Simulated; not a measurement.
A crystal relaxed with r2SCAN has space group C2/m (No. 12) and a = 12.125 Å, b = 3.305 Å, c = 6.862 Å, β = 106.3°.

| atom | site | x | y | z |
| --- | --- | --- | --- | --- |
| Xx | 4i | 0.8512 | 0.5000 | 0.6730 |
| Xx | 4i | 0.8669 | 0.0000 | 0.1755 |
| O | 4i | 0.5269 | 0.0000 | 0.7969 |
| O | 4i | 0.8400 | 0.0000 | 0.4674 |
| O | 4i | 0.7069 | 0.5000 | 0.1443 |

r2SCAN gives an indirect gap of 1.56 eV, from M₂ to Γ; the least direct gap is 1.62 eV at Γ. The HSE06 gap is indirect, 2.52 eV (M₂ to Γ), below the direct gap of 2.59 eV at Γ. The PBE gap is indirect, 0.99 eV (M₂ to Γ), below the direct gap of 1.04 eV at Γ. Meshes: r2SCAN 8×8×4, HSE06 4×4×2, PBE 8×8×4. r2SCAN's ε∞ is 4.5 along all three axes, to this precision.

Problem. Which element is Xx?
A. Al
B. Tl
C. Ga
D. In

Solution. D. Xx is In: In₂O₃ on the sites of β-Ga2O3 (relaxed group C2/m). In is surrounded by 6 O at 2.06–2.30 Å; In is surrounded by 6 O at 2.07–2.51 Å; O is surrounded by 3 In at 2.06–2.07 Å; O is surrounded by 4 In at 2.12–2.25 Å; O is surrounded by 5 In at 2.12–2.51 Å.

The cell comes from a prototype generator: it can be a known phase or a hypothetical one. Spin polarisation is off.

No spin-orbit coupling is included; it can move band edges with weight on the heavy atoms by tenths of an eV.

The meshes of the hybrids are coarse, so their gaps aren't converged to the digits shown.

For a response run the program warns that the ground state's bands aren't all converged, so ε∞ carries an extra error.

Cost: 7 timed runs behind this (inputs of 10 atoms) took 17 s to 5.9 min of wall time each (median 90 s), on 2 threads of AMD EPYC 7R13 (Zen 3), plus one NVIDIA H100 GPU for 3 of the runs. For example: PBE band structure, 17 s on 2 threads; r2SCAN single point, 26 s on 2 threads; PBE relaxation, 2.8 min on 2 threads; r2SCAN relaxation, 3.9 min on 2 threads. Each time covers all that its run computed. The hosts were shared with other jobs. The program was a development build.
